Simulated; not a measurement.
Structures of SiF3: which is lowest?

Plane-wave DFT with scalar-relativistic PAW potentials, cutoff 420 eV, Γ-centred meshes chosen by cell and gap, Gaussian smearing with energies taken to zero width. Every cell was relaxed (cell and atoms) in a run of its own, within the symmetry of its start. Functional: PBE.

Relaxed structures (starts from databases or built by putting these elements on another compound's sites):
A. P6/mmm, 4 atoms in the computed cell, a = 3.802 Å, c = 3.751 Å; sites (symmetry × multiplicity) Si 6/mmm × 1, F -6m2 × 2 + 6/mmm × 1; start: built
B. Pm-3m, 4 atoms in the computed cell, a = 3.835 Å; sites (symmetry × multiplicity) Si m-3m × 1, F 4/mm.m × 3; start: built

**Question.** Rank them by energy. Could pressure change the order?

**Answer.**
```csv
structure,group,E − E(lowest) (meV/atom),V (Å³/atom),gap on mesh (eV)
B,Pm-3m,0.0,14.10,0.00
A,P6/mmm,416,11.74,0.00
```

B is lowest, 416 meV/atom under A. A is denser by 2.37 Å³/atom, so pressure favours it: ΔE/ΔV, with ΔE in eV and 1 eV/Å³ = 160.2 GPa, gives about 28 GPa for equal enthalpy if both cells were rigid; at such pressures compression changes ΔV much, so this is a scale only. Other structures may lie lower than all of these, and vibrations aren't counted.

The cell has an odd number of electrons and was run without spin polarisation, which forces a half-filled band: energy, forces and stress belong to that artificial state.

Cost: of two timed runs behind this (PBE cell relaxation; inputs of 4 atoms), the shorter needed 14 s of wall time and the longer 52 s, on one thread of Intel Xeon Platinum 8259CL (Skylake/Cascade Lake). Launch command: `dft run input.yaml --threads 1 --pin off --max-ram 2560MiB --backend cpu --events-out ev --progress --plain --runs-dir out`. The hosts were shared, and the program was a development build.
